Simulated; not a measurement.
Level: PBEsol, no spin polarisation; 420 eV; 8×8×8 Γ-centred mesh; cold occupations (width 0.0718 eV); the program, fixed geometry.

Computed maps in the lattice plane spanned by a (left to right, 3.70 Å, 11 points from zero) and c (bottom to top, 6.39 Å, 19 points from zero), 90° apart, at height 0.500 along b. The fields are smooth PAW ones with compensation charges, not the true ones near nuclei.

Valence density. Digits on a logarithmic scale: 0 up to 0.03 e/Å³, each further digit a factor of 1.6, 9 from 1.3 e/Å³ up:
```
34555433333
56777543233
68999753234
79989864235
79809863225
69999853124
57888642013
34565420001
12332210000
10000122332
31000245654
53102468887
64213589999
75223689089
75324689899
64323579998
53323457776
33333345554
33333333333
```

ELF. Ten even steps from '0' (0.01) to '9' (0.90):
```
13554200000
58898620001
89989961003
99648982015
99528983016
99989982006
89999961004
48998620000
01453000000
00000003541
40000268998
84001699999
96002899899
96103898259
95102898469
83001699899
51000268988
10000024553
00111001110
```

Q: The cell is CdCl$_{2}$. Which atoms lie within 0.2 Å of this plane, and where (fractions of a and c)?

A: Cl at (0.25, 0.75), Cl at (0.75, 0.25). The whole cell:
```
CELL_PARAMETERS angstrom
3.69720 0.00000 0.00000
-1.84860 3.20187 0.00000
0.00000 -2.13458 6.02800
ATOMIC_POSITIONS crystal
Cd 0.00000 0.00000 0.00000
Cl 0.25000 0.50000 0.75000
Cl 0.75000 0.50000 0.25000
```

Origin: a known structure type with other elements, at an estimated volume, so it need not be a known compound.

The run behind this (3 atoms in its input) took 18 s of wall time on one thread (processor not recorded). Command: `dft run input.yaml --threads 1 --pin off --max-ram 2560MiB --backend cpu --events-out ev --progress --plain --runs-dir out`. The program was a development build.
